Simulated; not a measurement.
Level of theory: DFT PBE, scalar-relativistic, plane waves, PAW. Settings: cutoff 420 eV, Γ-centred meshes spaced at most about 0.3 Å⁻¹, and about 0.25 Å⁻¹ or finer for metals (2π included), Gaussian smearing. No spin polarisation.

Temperature and zero-point effects are left out.

Compare these two cells of Li₃Os, each relaxed at this level.

A. Space group Pm-3m (No. 221), cubic, a = 3.732 Å. Li is surrounded by 4 Os at 2.64 Å and 8 Li at 2.64 Å; Os has 12 Li at 2.64 Å.

B. Space group P6/mmm (No. 191), hexagonal, a = 5.086 Å, c = 2.436 Å. Li has 6 Li at 2.44–2.54 Å and 4 Os at 2.82 Å; Os has 2 Os at 2.44 Å and 12 Li at 2.82 Å.

Question: Which form is favoured at zero pressure, and by what margin per atom?

Answer: B is lower, by 0.40 eV/atom. A has the Cu3Au (L1_2) type, space group Pm-3m (No. 221), 13.0 Å³/atom and no gap on its mesh; B has space group P6/mmm (No. 191), 13.6 Å³/atom and no gap. Counting all near atoms (those within 1.25 times the shortest distance at each site; a plus sign parts nearer from farther groups), A has Li 12, Os 12 and B has Li 6+4, Os 2+12. The lower one is the more open, so pressure narrows the difference. Even the lower one lies +0.14 eV/atom against the reference forms of the elements (uncorrected), so neither is stable at this level. Both come from invented guesses. The lowest form computed isn't among them: it has space group P-3m1 (No. 164), 15.1 Å³/atom and lies 22 meV/atom below the best shown.

Spin–orbit coupling, which can matter for Os, is left out. Cells relaxed within their symmetry can be saddle points. Some structure types and database cells were kept out of the candidates from the start, so a known form may be missing.
